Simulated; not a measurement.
# Thickness series of a Al/LiH/Al junction, part 2 of 6

How fast does the current through Al/LiH/Al fall with each added layer? Both electrodes are Al fcc(111); the barrier is LiH rock salt(111) (Li and H faces). In the first transport cell, after relaxation, the nearest pair of electrode and barrier is Al–Li at 2.77 Å, along the normal, at the lower face and Al–H at 2.44 Å, at a slant, too long for a bond, at the upper one. A gap without bonds adds to the barrier. All share a net of side 2.835 Å, which strains the lower electrode by -0.8 % and the barrier by +0.0 %, against typed lattice constants near PBE's. The first steps treat the bulk electrodes alone.

PBE DFT, plane waves, PAW files (the session's first sound run).

So far: The structure; Layer spacing of the electrode.

### Step 3. Relaxation

System of this step: Al/LiH/Al. The cell holds 16 atoms: 8 Al, 4 Li and 4 H. Cell: a = 2.835 Å, b = 2.835 Å, c = 41.814 Å, α = 90.0°, β = 90.0°, γ = 120.0°. Vacuum lies along c.

Tunnelling depends exponentially on distance, so the interfaces are relaxed first. A short slab in vacuum serves: only the barrier and the layers next to it are taken over, and later cells can add or drop layers in the barrier's middle. The dipole correction removes the field that unlike faces would set up across the vacuum.

Input file input.yaml:

```yaml
crystal:
  lattice:
    - [2.835, 0.0, 0.0]
    - [-1.4175, 2.4551820197, 0.0]
    - [0.0, 0.0, 41.8135327244]
  atoms:
    - { symbol: Al, position: [0.0, 0.0, 0.1913256183] }
    - { symbol: Al, position: [0.33333333, 0.66666667, 0.2474056486] }
    - { symbol: Al, position: [0.66666667, 0.33333333, 0.3034856789] }
    - { symbol: Al, position: [0.0, 0.0, 0.3595657093] }
    - { symbol: Li, position: [0.0, 0.0, 0.4203115931] }
    - { symbol: H, position: [0.33333333, 0.66666667, 0.447999511] }
    - { symbol: Li, position: [0.66666667, 0.33333333, 0.4756874288] }
    - { symbol: H, position: [0.0, 0.0, 0.5033753467] }
    - { symbol: Li, position: [0.33333333, 0.66666667, 0.5310632646] }
    - { symbol: H, position: [0.66666667, 0.33333333, 0.5587511825] }
    - { symbol: Li, position: [0.0, 0.0, 0.5864391003] }
    - { symbol: H, position: [0.33333333, 0.66666667, 0.6141270182] }
    - { symbol: Al, position: [0.66666667, 0.33333333, 0.6404342907] }
    - { symbol: Al, position: [0.0, 0.0, 0.6965143211] }
    - { symbol: Al, position: [0.33333333, 0.66666667, 0.7525943514] }
    - { symbol: Al, position: [0.66666667, 0.33333333, 0.8086743817] }
kpoints:
  mp_grid: { grid: [12, 12, 1] }
scf:
  occupations: { method: fermi_dirac, width: 0.1 }
  max_iter: 150
hamiltonian:
  xc: pbe
efield:
  axis: 3
  dipole_correction: true
relax:
  f_tol: 0.04
  max_steps: 60
output:
  forces: true
```

Launch:

```sh
$ dft run input.yaml --threads 4 --pin off --max-ram 12288MiB --backend cpu --events-out ev --progress --plain --runs-dir out
```

Numbers of over 12 decimals in the logs are rounded to 6 here.

Output:

```text
[...]
Crystal: 16 atoms, lattice volume = 291.041 Å³
Basis set: ecut = 420 eV, 5743 PW (Γ), exchange–correlation on 40×40×576 points (8 copies of the dense FFT grid, shifted against one another)
Bands: 36, of which v1, the nominal top of the filled ones, is band 20 counted from 1 (19 counted from 0)
Symmetry: 6 space group operations
[...]
k-points: 19 of 144 (time reversal used)
[...]
SCF iter   1: F=—  HF=-5183.583098 eV  |F-HF|=—  |Δ(HF+E_count)|=         —  Δρ=6.58e-3  dr2=3.46e1  ethr=1.77e-3  p=0.023 e·Å  D=1.41e-2 V/Å  ΔV_dip=-0.59 eV  dr2_dipole=3.97e1  V_vac-E_F(+/−)=3.64/4.23 eV  ⟨swp⟩=11.3  Hψ=4723  notcnv=0  defer=31
efield: sawtooth ramp at fractional position 0.9500 (placed from the atoms, in the widest stretch of the axis that holds none; the zero of the levels goes with the place), width 0.1000; the density the first Hamiltonian is built on has a dipole p = 0.023 e·Å; the dipole correction subtracts the counter field D = 1.41e-2 V/Å, which shifts the + side's vacuum level by -0.59 eV against the − side's; the planar-averaged density in the ramp window peaks in size at 2.2e-4 e/Å³
[...]
SCF iter   2: F=—  HF=-5183.355115 eV  |F-HF|=—  |Δ(HF+E_count)|=   2.28e-1  Δρ=3.09e-3  dr2=3.54e0  ethr=1.77e-3  p=-0.019 e·Å  D=-1.19e-2 V/Å  ΔV_dip=0.50 eV  dr2_dipole=3.59e0  V_vac-E_F(+/−)=4.50/4.00 eV  ⟨swp⟩=3.2  Hψ=1044  notcnv=0  defer=84
[...]
SCF iter   6: F=-5183.305180 eV  HF=-5183.305183 eV  |F-HF|=2.83e-6  |Δ(HF+E_count)|=   3.55e-7  Δρ=1.46e-5  dr2=2.97e-6  ethr=1.00e-7  p=-0.004 e·Å  D=-2.38e-3 V/Å  ΔV_dip=0.10 eV  dr2_dipole=9.94e-7  V_vac-E_F(+/−)=4.23/4.13 eV  ⟨swp⟩=3.6  Hψ=2144  notcnv=0
SCF 1 converged in 6 iterations: F = -5183.305180 eV  dr2 = 2.97e-6
[...]
relax step   1: F+E_penalty+E_count = -5183.30518031 eV  Δ(F+E_penalty+E_count) = +0.000e0 eV  max|allowed force component| = 9.241e-1 eV/Å  Δτ_max = 0.0000 Å  (6 SCF iters, dr2 threshold 4.00e-5 eV, accepted)
[...]
SCF iter   1: F=—  HF=-5183.540409 eV  |F-HF|=—  |Δ(HF+E_count)|=         —  Δρ=5.72e-3  dr2=2.04e0  ethr=3.10e-3  p=-0.004 e·Å  D=-2.38e-3 V/Å  ΔV_dip=0.10 eV  dr2_dipole=9.22e-2  V_vac-E_F(+/−)=4.15/4.05 eV  ⟨swp⟩=4.6  Hψ=2447  notcnv=0  defer=51
efield: sawtooth ramp at fractional position 0.9500 (handed on by an earlier solve), width 0.1000; the density the first Hamiltonian is built on has a dipole p = -0.004 e·Å; the dipole correction subtracts the counter field D = -2.38e-3 V/Å, which shifts the + side's vacuum level by +0.10 eV against the − side's; the planar-averaged density in the ramp window peaks in size at 3.1e-5 e/Å³
[...]
SCF iter   2: F=—  HF=-5183.476417 eV  |F-HF|=—  |Δ(HF+E_count)|=   6.40e-2  Δρ=1.88e-3  dr2=4.29e-2  ethr=3.10e-3  p=-0.004 e·Å  D=-2.24e-3 V/Å  ΔV_dip=0.09 eV  dr2_dipole=6.76e-3  V_vac-E_F(+/−)=4.25/4.16 eV  ⟨swp⟩=1.4  Hψ=861  notcnv=0  defer=75
[...]
SCF iter   5: F=-5183.472430 eV  HF=-5183.472433 eV  |F-HF|=3.46e-6  |Δ(HF+E_count)|=   4.08e-5  Δρ=2.90e-5  dr2=6.32e-6  ethr=1.33e-7  p=-0.003 e·Å  D=-1.58e-3 V/Å  ΔV_dip=0.07 eV  dr2_dipole=7.64e-7  V_vac-E_F(+/−)=4.17/4.11 eV  ⟨swp⟩=3.6  Hψ=2414  notcnv=0
WARN: efield: at this solve's end the planar-averaged density reaches 1.23e-5 e/Å³ inside the ramp window [0.9261, 0.0739] (bound 1e-5 e/Å³); by the running means of the window's planes the mean density over a ramp is at most 1.19e-5 e/Å³, which is held to the bound (the quickstart, § The vacuum guard, A window that rings); the window's nearer edge stands 4.72 Å from this solve's nearest atom along the axis. Its work [...]
SCF 2 converged in 5 iterations: F = -5183.472430 eV  dr2 = 6.32e-6
[...]
relax step   2: F+E_penalty+E_count = -5183.47242984 eV  Δ(F+E_penalty+E_count) = -1.672e-1 eV  max|allowed force component| = 3.691e-1 eV/Å  Δτ_max = 0.1935 Å  (5 SCF iters, dr2 threshold 5.34e-5 eV, accepted)
[...]
SCF iter   5: F=-5183.550349 eV  HF=-5183.550352 eV  |F-HF|=2.60e-6  |Δ(HF+E_count)|=   1.69e-6  Δρ=2.79e-5  dr2=5.93e-6  ethr=2.13e-8  p=0.002 e·Å  D=1.30e-3 V/Å  ΔV_dip=-0.05 eV  dr2_dipole=6.24e-8  V_vac-E_F(+/−)=4.05/4.11 eV  ⟨swp⟩=5.2  Hψ=2141  notcnv=0
[...]
SCF 3 converged in 5 iterations: F = -5183.550349 eV  dr2 = 5.93e-6
relax step   3: F+E_penalty+E_count = -5183.55034894 eV  Δ(F+E_penalty+E_count) = -7.792e-2 eV  max|allowed force component| = 1.972e-1 eV/Å  Δτ_max = 0.1948 Å  (5 SCF iters, dr2 threshold 8.51e-6 eV, accepted)
[...]
relax step   4: F+E_penalty+E_count = -5183.57979933 eV  Δ(F+E_penalty+E_count) = -2.945e-2 eV  max|allowed force component| = 6.086e-2 eV/Å  Δτ_max = 0.1943 Å  (6 SCF iters, dr2 threshold 6.20e-6 eV, accepted)
[...]
relax step   5: F+E_penalty+E_count = -5183.58187683 eV  Δ(F+E_penalty+E_count) = -2.078e-3 eV  max|allowed force component| = 5.622e-2 eV/Å  Δτ_max = 0.0843 Å  (7 SCF iters, accepted)
SCF iter   1: F=—  HF=-5183.583589 eV  |F-HF|=—  |Δ(HF+E_count)|=         —  Δρ=7.55e-4  dr2=4.35e-3  ethr=6.58e-5  p=0.006 e·Å  D=3.73e-3 V/Å  ΔV_dip=-0.16 eV  dr2_dipole=3.68e-4  V_vac-E_F(+/−)=3.95/4.11 eV  ⟨swp⟩=2.0  Hψ=1483  notcnv=0  defer=73
[...]
SCF iter   6: F=-5183.582645 eV  HF=-5183.582645 eV  |F-HF|=6.76e-9  |Δ(HF+E_count)|=   3.10e-8  Δρ=7.55e-7  dr2=9.16e-9  ethr=2.50e-10  p=0.006 e·Å  D=3.70e-3 V/Å  ΔV_dip=-0.15 eV  dr2_dipole=1.19e-9  V_vac-E_F(+/−)=3.95/4.11 eV  ⟨swp⟩=4.0  Hψ=1798  notcnv=0
[...]
SCF 6 converged in 6 iterations: F = -5183.582645 eV  dr2 = 9.16e-9
relax step   6: F+E_penalty+E_count = -5183.58264541 eV  Δ(F+E_penalty+E_count) = -7.686e-4 eV  max|allowed force component| = 1.777e-2 eV/Å  Δτ_max = 0.0181 Å  (6 SCF iters, accepted)
SCF converged after 6 iterations
Free energy (F): -5183.582645 eV
[...]
Internal energy: -5183.462904 eV  (E = F + TS)
E sigma→0 (E₀):  -5183.522775 eV
Entropy (-TS):   -0.119741 eV (-7.484 meV/atom)
Fermi energy:    2.997931 eV
Dipole field:    D = 0.003666 V/Å  (p = 0.005896 e·Å, saw-weighted, corrected)
Work function:   Φ+ = 3.9544 eV   Φ− = 4.1078 eV
Levels:          The Fermi level and band energies are counted from a zero that moves with the ramp; work functions are not
Vacuum region:   at the solve's end the planar-averaged density reaches 2.18e-5 e/Å³ inside the ramp window [0.9261, 0.0739] (bound 1e-5 e/Å³)
[...]
--- Forces (eV/Å), atoms counted from 1 ---
  atom   1  Al    -0.00000000    -0.00000000     0.00104809
  atom   2  Al     0.00000000    -0.00000000    -0.00121769
  atom   3  Al     0.00000000     0.00000000    -0.00052814
  atom   4  Al    -0.00000000     0.00000000     0.00528268
  atom   5  Li     0.00000000     0.00000000    -0.00596291
  atom   6  H      0.00000000    -0.00000000     0.00002134
  atom   7  Li     0.00000000     0.00000000     0.00638474
  atom   8  H      0.00000000    -0.00000000    -0.00741549
  atom   9  Li     0.00000000     0.00000000    -0.00262222
  atom  10  H      0.00000000    -0.00000000     0.01777230
  atom  11  Li     0.00000000     0.00000000    -0.01020006
  atom  12  H      0.00000000    -0.00000000    -0.00355570
  atom  13  Al    -0.00000000     0.00000000     0.00571236
  atom  14  Al     0.00000000    -0.00000000    -0.00542457
  atom  15  Al     0.00000000    -0.00000000     0.00537868
  atom  16  Al     0.00000000     0.00000000    -0.00469381
  max |Σ_I F_I| component: 2.04e-5 eV/Å
--- Relaxed structure (6 steps of the walk, 6 accepted, 0 SCFs on fresh bases) ---
  F+E_penalty+E_count = -5183.58264541 eV   max|allowed force component| = 1.777e-2 eV/Å
  atoms:
    - { symbol: Al, position: [0, 0, 0.183376] }
    - { symbol: Al, position: [0.333333, 0.666667, 0.240121] }
    - { symbol: Al, position: [0.666667, 0.333333, 0.296279] }
    - { symbol: Al, position: [0, 0, 0.352909] }
    - { symbol: Li, position: [0, 0, 0.419123] }
    - { symbol: H, position: [0.333333, 0.666667, 0.442972] }
    - { symbol: Li, position: [0.666667, 0.333333, 0.474745] }
    - { symbol: H, position: [0, 0, 0.498921] }
    - { symbol: Li, position: [0.333333, 0.666667, 0.530205] }
    - { symbol: H, position: [0.666667, 0.333333, 0.554366] }
    - { symbol: Li, position: [0, 0, 0.585713] }
    - { symbol: H, position: [0.333333, 0.666667, 0.609560] }
    - { symbol: Al, position: [0.666667, 0.333333, 0.652756] }
    - { symbol: Al, position: [0, 0, 0.709840] }
    - { symbol: Al, position: [0.333333, 0.666667, 0.765398] }
    - { symbol: Al, position: [0.666667, 0.333333, 0.821473] }
```

The job ended after 19 s (4 threads of Arm Neoverse V2, shared host; peak memory 0.63 GiB).

The steps of the relaxation:

```
step  energy less that of the first step (eV)  largest force component (eV/Å)
   1                                   0.0000                          0.9241
   2                                  -0.1672                          0.3691
   3                                  -0.2452                          0.1972
   4                                  -0.2746                          0.0609
   5                                  -0.2767                          0.0562
   6                                  -0.2775                          0.0178
```

Forces are held to the 6 operations that the run works with; a distortion that breaks them can't arise in this run.

The atoms that moved most (Å):

```
atom     dx     dy      dz  length
Al14  0.000  0.000   0.557   0.557
Al15  0.000  0.000   0.535   0.535
Al16  0.000  0.000   0.535   0.535
Al13  0.000  0.000   0.515   0.515
 Al1  0.000  0.000  -0.332   0.332
 Al2  0.000  0.000  -0.305   0.305
 Al3  0.000  0.000  -0.301   0.301
 Al4  0.000  0.000  -0.278   0.278
```

Final coordinates:

```cif
data_structure
_symmetry_space_group_name_H-M 'P 1'
_symmetry_Int_Tables_number 1
_cell_length_a 2.8350
_cell_length_b 2.8350
_cell_length_c 41.8135
_cell_angle_alpha 90.000
_cell_angle_beta 90.000
_cell_angle_gamma 120.000
_cell_volume 291.04
loop_
_atom_site_label
_atom_site_type_symbol
_atom_site_fract_x
_atom_site_fract_y
_atom_site_fract_z
_atom_site_occupancy
Al1 Al 0.00000 0.00000 0.18338 1
Al2 Al 0.33333 0.66667 0.24012 1
Al3 Al 0.66667 0.33333 0.29628 1
Al4 Al 0.00000 0.00000 0.35291 1
Li5 Li 0.00000 0.00000 0.41912 1
H6 H 0.33333 0.66667 0.44297 1
Li7 Li 0.66667 0.33333 0.47474 1
H8 H 0.00000 0.00000 0.49892 1
Li9 Li 0.33333 0.66667 0.53020 1
H10 H 0.66667 0.33333 0.55437 1
Li11 Li 0.00000 0.00000 0.58571 1
H12 H 0.33333 0.66667 0.60956 1
Al13 Al 0.66667 0.33333 0.65276 1
Al14 Al 0.00000 0.00000 0.70984 1
Al15 Al 0.33333 0.66667 0.76540 1
Al16 Al 0.66667 0.33333 0.82147 1
```

This step gave:

* free energy: -5183.5826 eV
* Fermi energy: 2.998 eV

The largest force component on a free atom ends at 0.018 eV/Å. At one or more of this run's solves the program warned of density in the dipole ramp over its bound, where dipole, forces and levels can be off.

(Continued in part 3 of 6.)

[Logs are printed without paths, hosts, clocks, repeated set-up lines and the standing remarks that a program may print on its own settings, such as how far it seeks lower states.]

[Hosts, paths, dates, database ids (printed as entryN), source tags and the programs' standing remarks are cut or masked in the printed files.]
